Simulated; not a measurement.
# KTiS$_{2}$: relaxation

Input:

```yaml
crystal:
  lattice:
    - [3.67729323, 0.0, 0.0]
    - [-1.83864712, 3.18463004, 0.0]
    - [0.0, -2.123083, 7.16892293]
  atoms:
    - { symbol: S, position: [0.276, 0.552, 0.828] }
    - { symbol: S, position: [0.724, 0.448, 0.172] }
    - { symbol: K, position: [0.5, 0.0, 0.5] }
    - { symbol: Ti, position: [0.0, 0.0, 0.0] }
  symmetry: { tolerance: 0.0003 }
kpoints:
  mp_grid: { grid: [7, 7, 7], shift: [0, 0, 0] }
magnetization:
  spin_polarized: false
scf:
  occupations: { method: fermi_dirac, width: 0.0132 }
  lower_state_search: "off"
hamiltonian:
  pseudopotentials: { kind: paw }
  xc: r2scan
basis:
  ecutwfc: 500
  fft_grid_basis: typed
relax:
  max_steps: 40
  cell: { p_target: 5.0 }
output:
  forces: true
  stress: true
  eigenvalues: true
  bader: true
  populations: true
  elf: true
  write_potential: true
  volumetric_format: npy
  dos:
    e_range: [-12, 8]
    de: 0.05
    projected: { site_lists: { K: [K], S: [S], Ti: [Ti] } }
checkpoint:
  read: saved_state
```

Launch command:

```bash
dft run input.yaml --threads 2 --pin off --max-ram 3584MiB --backend cpu --events-out ev --progress --plain --runs-dir out
```

Origin of the cell: a known structure type with other elements, at an estimated volume, so it need not be a known compound.

The saved state is a converged single point of the same cell.

Steps («new basis» is an SCF on plane waves selected anew at the same cell):

```csv
step,ΔH (meV/atom),max force component (eV/Å),P (GPa),volume (Å³),SCF iterations,step was
1,0.0,1.557,2.22,83.95,6,accepted
2,-80.0,0.626,2.61,77.90,8,accepted
3,-88.0,0.071,4.16,77.34,7,accepted
4,-88.5,0.007,5.07,76.60,6,accepted
5,-88.5,0.000,5.00,76.66,4,accepted
6,-88.2,0.000,4.99,76.66,7,new basis
```

The starting structure.

Space group R-3m (No. 166); the run's cell has a = 3.677 Å, b = 3.677 Å, c = 7.477 Å, α = 104.24°, β = 90.00°, γ = 120.00°. Shortest distances: S–Ti 2.46 Å, K–S 3.17 Å, S–S 3.25 Å.

After:

Space group R-3m (No. 166); the run's cell has a = 3.522 Å, b = 3.522 Å, c = 7.420 Å, α = 103.73°, β = 90.00°, γ = 120.00°. Shortest distances: S–Ti 2.46 Å, K–S 2.98 Å, S–S 3.44 Å, K–K 3.52 Å, Ti–Ti 3.52 Å.

```xyz
4
Lattice="3.5220 0.0000 0.0000 -1.7610 3.0501 0.0000 0.0000 -2.0334 7.1356" Properties=species:S:1:pos:R:3 pbc="T T T"
S     0.0000    0.0000    5.7507
S     1.7610    1.0167    1.3849
K     1.7610   -1.0167    3.5678
Ti    0.0000    0.0000    0.0000
```

| Quantity | Value |
| --- | --- |
| Enthalpy lowered by | 88.2 meV/atom |
| Volume change | -8.69 % |
| Final pressure | 4.99 GPa |
| Relaxation steps listed | 6 |

Caveats: no moments, though an odd count or open d shells may carry them; the k mesh is coarse if the cell is a metal; the relaxation held the start's symmetry, so the end may be a saddle point.

It ran for 50 s of wall time on 2 CPU thread(s) of a shared host, from a saved density.
